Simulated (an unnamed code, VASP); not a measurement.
BP in VASP and in the unnamed code

The input INCAR:

```
  ALGO = Normal
  DIPOL = 0.5 0.5 0.257
  EDIFF = 1E-6
  ENCUT = 520
  GGA = PE
  IDIPOL = 3
  ISIF = 2
  ISMEAR = 0
  IVDW = 12
  LASPH = True
  LCHARG = True
  LDIPOL = True
  LELF = True
  LREAL = False
  LVACPOTAV = True
  LVHAR = True
  LWAVE = False
  NBANDS = 11
  NELM = 80
  PREC = Accurate
  SIGMA = 0.05
```

KPOINTS

```
k-points
0
Gamma
  9 9 1
```

POSCAR

```
BP
1.0
    3.2063209334      0.0000000000      0.0000000000
   -1.6031604667      2.7767553810      0.0000000000
    0.0000000000      0.0000000000     17.5000000000
B P
1 1
Direct
    0.3333333333      0.6666666667      0.2571428571
    0.6666666667      0.3333333333      0.2571428571
```

Input for the unnamed code:

```yaml
crystal:
  lattice:
    - [3.2063209334, 0.0, 0.0]
    - [-1.6031604667, 2.776755381, 0.0]
    - [0.0, 0.0, 17.5]
  atoms:
    - { symbol: B, position: [0.3333333333, 0.6666666667, 0.2571428571] }
    - { symbol: P, position: [0.6666666667, 0.3333333333, 0.2571428571] }
basis:
  ecutwfc: 420
kpoints:
  mp_grid: { grid: [9, 9, 1] }
hamiltonian:
  xc: pbe
  dispersion: d3bj
scf:
  occupations: { method: gaussian, width: 0.05 }
output:
  forces: true
  eigenvalues: true
efield:
  axis: 3
  dipole_correction: true
  ramp_width: 0.04
```

Alike in both runs: task single point; functional PBE; dispersion D3(BJ); k mesh 9 × 9 × 1; occupations gaussian, width 0.05 eV; no spin polarisation.

|  | VASP | unnamed code |
| --- | --- | --- |
| version | VASP 6.6.1 | unnamed code |
| potentials or method | VASP PAW PBE potentials, release 64 (B, P) | scalar-relativistic, plane waves, PAW |
| plane-wave cutoff (eV) | 520 | 420 |
| valence electrons in the cell | 8 | 8 |

VASP gave:

| Quantity | Value |
| --- | --- |
| gap on the k mesh at the Fermi level (eV) | 0.90 |
| least direct gap on the mesh (eV) | 0.90 |

**Question.** Estimate the unnamed code's values.

**Answer.** gap on the k mesh at the Fermi level (eV): 0.89; least direct gap on the mesh (eV): 0.89.

Time and hardware:

|  | VASP | unnamed code |
| --- | --- | --- |
| wall time | not given | 2.5 s |
| run on | 1 core | 1 thread |
| processor | Intel Xeon Platinum 8259CL (Skylake/Cascade Lake) | Intel Xeon Platinum 8259CL (Skylake/Cascade Lake) |
| launch command | `mpirun -np 1 vasp_std > vasp.out` | `dft run input.yaml --threads 1 --pin off --max-ram 3072MiB --backend cpu --events-out ev --progress --plain --runs-dir out` |

Each time is that of a single run on a shared host, so it is rough. A run may also have computed things that aren't shown. The unnamed code was a development build.
